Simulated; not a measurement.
The calculation used an electronic-structure code, DFT PBE, scalar-relativistic, plane waves, PAW. Cutoff 420 eV, Γ-centred meshes of about 0.25 Å⁻¹ or finer for metals and 0.3 Å⁻¹ for insulators (2π included), Gaussian smearing. No spin polarisation.

Relaxed structures of Ge₅Pt, with energies over the first row. Coordination counts Ge atoms around Pt (those within 1.25 times the shortest such distance or 1.15 times the sum of covalent radii, 1.27 where that leaves under three).

| # | form | sites | V (Å³/atom) | coordination | ΔE (meV/atom) |
| --- | --- | --- | --- | --- | --- |
| 1 | C2/m | Ge 8j, 2a; Pt 2d | 20.3 | Pt 8 | 0 |
| 2 | R-3m | Ge 6c, 6c, 3b; Pt 3a | 19.8 | Pt 8 | 4 |

A further structure, relaxed alike:

```xyz
12
Lattice="4.0680 0.0000 0.0000 -2.0340 3.5230 0.0000 0.0000 0.0000 18.4239" Properties=species:S:1:pos:R:3 pbc="T T T"
Ge    2.0340    1.1743   18.0079
Ge    2.0340    1.1743   15.5007
Ge    0.0000    2.3487    0.4160
Ge    0.0000    2.3487    2.9232
Ge    0.0000    0.0000    3.7524
Ge    0.0000    0.0000    6.2622
Ge    0.0000    0.0000   14.6715
Ge    0.0000    0.0000   12.1617
Ge    2.0340    1.1743   10.0966
Ge    0.0000    2.3487    8.3273
Pt    2.0340    1.1743    7.3673
Pt    0.0000    2.3487   11.0566
```

Q: Place it among the others.

A: It is the lowest, 104 meV/atom below row 1, with space group P-3m1 (No. 164) and 22.0 Å³/atom. Counting Ge atoms around Pt, this cell has Pt 7 and row 1 has Pt 8. This cell holds Ge–Ge nets (shortest 2.49 Å); in row 1 the shortest Ge–Ge distance is 2.73 Å, near bonding range too. Ge on its first site is surrounded by 4 Ge at 2.49–2.51 Å; Ge on its second site is surrounded by 4 Ge at 2.49–2.51 Å; around Ge on its third site lie 4 Ge at 2.49–2.51 Å; Pt is surrounded by 7 Ge at 2.54–2.73 Å; 2 more sites not described.

For metals, differences of a few meV/atom aren't resolved. Spin–orbit coupling, which can matter for Pt, is left out. With atoms moved at random, the further cell came back. Row 1 and row 2 had no clear such test and can be saddle points. Some types were kept out of the candidates beforehand, so the set may lack a known form.

Cost: 3 of the runs behind this (PBE cell relaxation; inputs of 6 to 12 atoms) needed 7.5 to 10 min of wall time each, on one thread of Arm Neoverse V2. Launch command: `dft run input.yaml --threads 1 --pin off --max-ram 2560MiB --backend cpu --events-out ev --progress --plain --runs-dir out`. The hosts were shared, and the program was a development build.
